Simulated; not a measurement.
All numbers below come from an electronic-structure code, DFT PBE, scalar-relativistic, plane waves, PAW. Settings: cutoff 420 eV, Γ-centred meshes spaced at most about 0.3 Å⁻¹, and about 0.25 Å⁻¹ or finer for metals (2π included), Gaussian smearing. No spin polarisation.

All energies are static (0 K, no zero-point motion).

Two relaxed structures of Sn5GeN2:

A.

```
CELL_PARAMETERS angstrom
-3.91940 3.91940 2.95304
3.91940 -3.91940 2.95304
3.91940 3.91940 -2.95304
ATOMIC_POSITIONS crystal
Sn 0.14036 0.65535 0.79571
Sn 0.65535 0.85964 0.51499
Sn 0.34465 0.14036 0.48501
Sn 0.85964 0.34465 0.20429
Sn 0.50000 0.50000 0.00000
Ge 0.00000 0.00000 0.00000
N 0.25000 0.75000 0.50000
N 0.75000 0.25000 0.50000
```

B.

```
CELL_PARAMETERS angstrom
3.35394 0.00000 0.00000
-1.67697 2.90460 0.00000
0.00000 0.00000 17.42820
ATOMIC_POSITIONS crystal
Sn 0.00000 0.00000 0.00000
Sn 0.66667 0.33333 0.17835
Sn 0.33333 0.66667 0.82165
Sn 0.66667 0.33333 0.63919
Sn 0.33333 0.66667 0.36081
Ge 0.00000 0.00000 0.50000
N 0.66667 0.33333 0.88708
N 0.33333 0.66667 0.11292
```

Problem. Which form is favoured at zero pressure, and by what margin per atom?

Solution. A is lower, by 197 meV/atom. A has space group I4/m (No. 87), 22.7 Å³/atom and no gap on its mesh; B has space group P-3m1 (No. 164), 21.2 Å³/atom and no gap. Counting Ge or N atoms around Sn (for each partner element, those within 1.25 times its shortest distance or 1.15 times the sum of covalent radii, where it is the nearest in units of that sum or under 1.3; the shortest distance is added where it exceeds 1.18 times the sum of covalent radii; a slash parts the counts of unlike sites), A has Sn 2/3 and B has Sn 3/3 from 3.1 Å/6 from 2.8 Å. Even the lower one lies +0.16 eV/atom against the reference forms of the elements (uncorrected), so neither is stable at this level. Both come from invented guesses.

Weakly bound directions are ill-defined at this level, which has no dispersion term (P-3m1), and this can change margins and order among such cells. The zero gap of I4/m, P-3m1 may come from the functional, which often closes small gaps. Cells relaxed within their symmetry can be saddle points.
